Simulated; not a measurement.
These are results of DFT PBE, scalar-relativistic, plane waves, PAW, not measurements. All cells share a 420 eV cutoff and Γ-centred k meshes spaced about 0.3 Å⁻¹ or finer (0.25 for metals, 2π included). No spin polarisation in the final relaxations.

These are static total energies at zero pressure. All come from trial cells, and lower structures may exist.

Question: These unrelaxed guesses for TaGeW6 are each relaxed within their symmetry. Order them by the energy at which they end, lowest first.
A.

```xyz
8
Lattice="6.4400 0.0000 0.0000 0.0000 6.4400 0.0000 0.0000 0.0000 3.2200" Properties=species:S:1:pos:R:3 pbc="T T T"
Ta    0.0000    0.0000    0.0000
Ge    3.2200    3.2200    0.0000
W     4.8300    1.6100    1.6100
W     1.6100    4.8300    1.6100
W     0.0000    3.2200    0.0000
W     1.6100    1.6100    1.6100
W     3.2200    0.0000    0.0000
W     4.8300    4.8300    1.6100
```

B.

```xyz
8
Lattice="3.2200 0.0000 0.0000 0.0000 3.2200 0.0000 0.0000 0.0000 12.8800" Properties=species:S:1:pos:R:3 pbc="T T T"
Ta    0.0000    0.0000    0.0000
Ge    1.6100    1.6100    1.6100
W     1.6100    1.6100    8.0500
W     0.0000    0.0000    9.6600
W     0.0000    0.0000    3.2200
W     1.6100    1.6100    4.8300
W     1.6100    1.6100   11.2700
W     0.0000    0.0000    6.4400
```

Answer: B (ends in P4mm, 0 meV/atom), A (ends in P4/mmm, 69 meV/atom). Even the lowest end lies +0.09 eV/atom against the elements.

Spin–orbit coupling, which can matter for Ta and W, is left out. With atoms moved at random, P4mm and P4/mmm came back. Some structure types and database cells were kept out of the candidates from the start, so a known form may be missing.

Timing: 4 of the runs behind this (PBE cell relaxation; inputs of 8 atoms) took 27 s to 5 min of wall time each, on one thread of Arm Neoverse V2. Launch command: `dft run input.yaml --threads 1 --pin off --max-ram 2560MiB --backend cpu --events-out ev --progress --plain --runs-dir out`. The hosts were shared, and the program was a development build.
